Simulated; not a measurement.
## Calculated with an electronic-structure code: CrN, settings compared

The command:

```bash
dft run input.yaml --threads 1 --pin off --max-ram 2560MiB --backend cpu --events-out ev --progress --plain --runs-dir out
```

input.yaml:

```yaml
crystal:
  lattice:
    - [4.29956109, 2.14978055, 2.14978055]
    - [2.14978055, 4.29956109, 2.14978055]
    - [2.14978055, 2.14978055, 4.29956109]
  atoms:
    - { symbol: Cr, position: [0.0, 0.0, 0.0], spin: 2.4 }
    - { symbol: Cr, position: [0.5, 0.5, 0.5], spin: -2.4 }
    - { symbol: "N", position: [0.25, 0.25, 0.25] }
    - { symbol: "N", position: [0.75, 0.75, 0.75] }
kpoints:
  mp_grid: { grid: [7, 7, 7], shift: [0, 0, 0] }
magnetization:
  spin_polarized: true
scf:
  occupations: { method: fermi_dirac, width: 0.0103 }
hamiltonian:
  pseudopotentials: { kind: paw }
  xc: pbe
basis:
  ecutwfc: 420
output:
  forces: true
  stress: true
  eigenvalues: true
relax:
  max_steps: 40
  cell: {}
```

Origin of the cell: a known structure type with other elements, at an estimated volume, so it need not be a known compound.

Output of this run (shortened):

```
basis.fft_grid_basis auto: the FFT boxes are laid along the combinations [[1, 0, -1], [0, 1, -1], [0, 0, 1]] of the cell's own vectors, 3.040, 3.040 and 5.266 Å long. The dense box has 24×24×36 points. […]
Pseudopotentials: kind: paw
Pseudopotential: Cr, paw, valence charge 14, recommended cutoff 420 eV (normal), Cr.paw
Pseudopotential: N, paw, valence charge 5, recommended cutoff 420 eV (normal), N.paw
Functional definition: PBE
  exchange = pbe_x(kappa = kappa, mu = beta*pi^2/3)
  correlation = pbe_c(beta = beta)
Crystal: 4 atoms, lattice volume = 39.741 Å³
Basis set: ecut = 420 eV, 779 PW (Γ), FFT grids on a1−a3, a2−a3, a3, exchange–correlation on 48×48×72 points (8 copies of the dense FFT grid, shifted against one another)
Bands: 26, of which v1, the nominal top of the filled ones, is band 19 counted from 1 (18 counted from 0)
Symmetry: 12 space group operations
Space group: R-3m (ITA 166), of the structure as read, at distance tolerance 3.4e-5 Å
[… 8 lines left out …]
Starting moments: Σ|m| = 4.8 μB on 2 of 4 sites
Starting magnetic order: antiferromagnet; a translation exchanges its spin sublattices: spin-degenerate at every k-point
Functional: x = pbe(κ = 0.804, μ = 0.219515), c = pbe(β = 0.066725)
SCF iter   1: F=—  HF=-7525.810207 eV  Δρ=7.22e-2  dr2=7.21e0  dr2_m=3.75e-1  M=0.000 μB ∫|m|=4.777 μB
SCF iter   2: F=—  HF=-7525.071447 eV  Δρ=4.60e-2  dr2=1.72e0  dr2_m=3.90e-1  M=0.000 μB ∫|m|=5.003 μB  defer=78
SCF iter   3: F=—  HF=-7524.832485 eV  Δρ=2.41e-2  dr2=1.14e-1  dr2_m=1.59e-1  M=0.000 μB ∫|m|=5.288 μB  defer=77
SCF iter   4: F=—  HF=-7524.914632 eV  Δρ=9.11e-3  dr2=1.65e-2  dr2_m=2.49e-2  M=0.000 μB ∫|m|=5.643 μB  defer=75
SCF iter   5: F=—  HF=-7524.913062 eV  Δρ=2.29e-3  dr2=9.60e-4  dr2_m=1.63e-3  M=0.000 μB ∫|m|=5.650 μB  defer=75
SCF iter   6: F=—  HF=-7524.912823 eV  Δρ=1.57e-3  dr2=1.86e-3  dr2_m=3.77e-4  M=0.000 μB ∫|m|=5.668 μB  defer=75
SCF iter   7: F=—  HF=-7524.912434 eV  Δρ=2.07e-4  dr2=4.22e-5  dr2_m=3.17e-6  M=0.000 μB ∫|m|=5.667 μB  defer=75
SCF iter   8: F=—  HF=-7524.912459 eV  Δρ=5.82e-5  dr2=4.27e-6  dr2_m=6.22e-8  M=0.000 μB ∫|m|=5.669 μB  defer=75
SCF iter   9: F=—  HF=-7524.912459 eV  Δρ=1.74e-5  dr2=3.73e-7  dr2_m=2.48e-9  M=0.000 μB ∫|m|=5.669 μB  defer=75
SCF iter  10: F=—  HF=-7524.912460 eV  Δρ=7.06e-6  dr2=7.23e-8  dr2_m=6.15e-10  M=0.000 μB ∫|m|=5.669 μB  defer=75
SCF iter  11: F=-7524.912460 eV  HF=-7524.912460 eV  Δρ=9.45e-7  dr2=1.49e-9  dr2_m=3.15e-11  M=0.000 μB ∫|m|=5.669 μB
relax step   1: F+E_penalty+E_count = -7524.912460 eV  Δ(F+E_penalty+E_count) = +0.000e0 eV  max|allowed force component| = 0.0 eV/Å  Δτ_max = 0.0000 Å  P = -21.711 GPa  Ω = 39.741 Å³  (11 SC […]
relax step   2: F+E_penalty+E_count = -7525.244950 eV  Δ(F+E_penalty+E_count) = -3.325e-1 eV  max|allowed force component| = 0.0 eV/Å  Δτ_max = 0.0000 Å  P = -11.721 GPa  Ω = 37.385 Å³  energ […]
relax step   3: F+E_penalty+E_count = -7525.340441 eV  Δ(F+E_penalty+E_count) = -9.549e-2 eV  max|allowed force component| = 0.0 eV/Å  Δτ_max = 0.0000 Å  P = +3.634 GPa  Ω = 34.894 Å³  energy […]
relax step   4: F+E_penalty+E_count = -7525.343681 eV  Δ(F+E_penalty+E_count) = -3.240e-3 eV  max|allowed force component| = 0.0 eV/Å  Δτ_max = 0.0000 Å  P = -0.497 GPa  Ω = 35.441 Å³  energy […]
relax step   5: F+E_penalty+E_count = -7525.344057 eV  Δ(F+E_penalty+E_count) = -3.759e-4 eV  max|allowed force component| = 0.0 eV/Å  Δτ_max = 0.0000 Å  P = +0.008 GPa  Ω = 35.380 Å³  energy […]
relax step   6: F+E_penalty+E_count = -7525.335384 eV  Δ(F+E_penalty+E_count) = +8.673e-3 eV  max|allowed force component| = 0.0 eV/Å  Δτ_max = 0.0000 Å  P = -0.301 GPa  Ω = 35.380 Å³  stress off target by 4.37e-1 GPa […]
relax step   7: F+E_penalty+E_count = -7525.335614 eV  Δ(F+E_penalty+E_count) = -2.301e-4 eV  max|allowed force component| = 0.0 eV/Å  Δτ_max = 0.0000 Å  P = -0.000 GPa  Ω = 35.335 Å³  energy […]
relax step   8: F+E_penalty+E_count = -7525.335420 eV  Δ(F+E_penalty+E_count) = +1.942e-4 eV  max|allowed force component| = 0.0 eV/Å  Δτ_max = 0.0000 Å  P = -0.002 GPa  Ω = 35.335 Å³  stress off target by 5.22e-3 GPa […]
SCF 8 converged in 5 iterations: F = -7525.335420 eV  dr2 = 3.04e-13
basis re-selected at this cell: Δ(F+E_penalty+E_count) = +1.942e-4 eV, ΔP = -0.002 GPa vs the last step (what re-selecting the basis moved, of the pressure what is left beyond the Pulay corre […]
SCF converged after 5 iterations
Magnetization: 0.0000 μB (19.0000 up, 19.0000 down)
Absolute magnetization: 5.2139 μB (∫|ρ↑−ρ↓|, with the PAW one-centre terms)
Spin contamination: 2.3955 ħ² per cell (⟨S²⟩ above its minimum at these occupations)
Per-site moments (μB) at R_I (Å): [(2.143879, 0.853853), (-2.143879, 0.853853), (2.164e-16, 0.853853), (-2.048e-16, 0.853853)]
Free energy (F): -7525.335420 eV
Harris-Foulkes:  -7525.335420 eV  (|F-HF|=9.09e-13)
Internal energy: -7525.334975 eV  (E = F + TS)
E sigma→0 (E₀):  -7525.335198 eV
Entropy (-TS):   -0.000445 eV (-0.111 meV/atom)
Fermi energy:    17.280060 eV
--- Per-component energies (eV) ---
  E_band       = -281.491141
  E_kinetic    = 946.602799
  E_local      = -2781.908689  (includes V_loc(G=0)·N_el)
  E_nonlocal   = 252.194174
  E_hartree    = 1164.338968
  E_xc         = -399.302397
  E_vxc        = -508.883435  (∫ρ·V_xc dr)
  E_paw        = -2646.512539  (= ΣΔE_a)
  E_vpaw       = -518.174656  (= ΣTr[D̂ρ^β])
  E_aug_tail   = 0.000740  (compensation charges beyond the density's cutoff)
  E_ewald      = -4060.748031
  E_smearing   = -0.000445  (= −TS)
  Σ components = -7525.335420   (vs F -7525.335420, Δ=0.00e0)
--- Forces (eV/Å), atoms counted from 1 ---
  atom   1  Cr     0.000000     0.000000    -0.000000
  atom   2  Cr    -0.000000    -0.000000     0.000000
  atom   3  N     -0.000000    -0.000000    -0.000000
  atom   4  N      0.000000     0.000000     0.000000
  max |Σ_I F_I| component: 0.0 eV/Å
--- Stress (GPa, compression-positive) ---
       -0.001837      -0.001691      -0.001691
       -0.001691      -0.001837      -0.001691
       -0.001691      -0.001691      -0.001837
  P = ⅓ Tr σ = -0.0018 GPa (-0.018 kbar)
--- Relaxed structure (6 steps of the walk, 6 accepted, 2 SCFs on fresh bases) ---
  F+E_penalty+E_count = -7525.335420 eV   max|allowed force component| = 0.0 eV/Å   (the final SCF, on the basis selected at the relaxed cell)
  cell:  # Å, volume = 35.3347 Å³
    - [4.030810, 1.909053, 1.909053]
    - [1.909053, 4.030810, 1.909053]
    - [1.909053, 1.909053, 4.030810]
  atoms:
    - { symbol: Cr, position: [0.0, 0.0, 0.0] }
    - { symbol: Cr, position: [0.5, 0.5, 0.5] }
    - { symbol: N, position: [0.25, 0.25, 0.250000] }
    - { symbol: N, position: [0.75, 0.75, 0.750000] }
```

The same input was run again with these changes:

1. `scf.mixing.preconditioner` default → kerker_dos
2. `hamiltonian.hubbard` default → { sites: [{ species: Cr, l: d, u_eff: 3.0 }], double_counting: amf }
3. `relax.f_tol` default → 0.05; `relax.max_displacement` default → 0.3; `crystal.symmetry` default → { detect: false }; `hamiltonian.hubbard` default → { sites: [{ species: Cr, l: d, u_eff: 6.0 }], double_counting: fll }

```json
{"run": "base", "end": "converged", "SCF iterations": "66", "volume (Å³/atom)": "8.83", "max force component (eV/Å)": "0.000", "moment (μB)": "0.00", "ΔE(σ→0) (meV/atom)": "0"}
{"run": "1", "end": "converged", "SCF iterations": "66", "volume (Å³/atom)": "8.83", "max force component (eV/Å)": "0.000", "moment (μB)": "0.00", "ΔE(σ→0) (meV/atom)": "0.00"}
{"run": "2", "end": "converged", "SCF iterations": "74", "volume (Å³/atom)": "9.02", "max force component (eV/Å)": "0.000", "moment (μB)": "0.00", "ΔE(σ→0) (meV/atom)": "–"}
{"run": "3", "end": "converged", "SCF iterations": "90", "volume (Å³/atom)": "9.65", "max force component (eV/Å)": "0.000", "moment (μB)": "0.00", "ΔE(σ→0) (meV/atom)": "–"}
```

Energies are compared only where functional, datasets, charge and starting cell are the same.

Caveats of the base run: one start, so the magnetic state may not be the lowest; the k mesh is coarse if the cell is a metal; the relaxation held the start's symmetry, so the end may be a saddle point.

Run 2: the end state was compared with a single point and may differ.
Run 3: the displaced walk ended near the symmetry of the start; the end state was compared with a single point and may differ; the program displaced the start to leave a saddle point.

Time of the base run: 17 s on 1 thread of Intel(R) Xeon(R) 6975P-C (Granite Rapids), with other jobs on the host, peak memory 0.42 GiB, from the program's own first density.
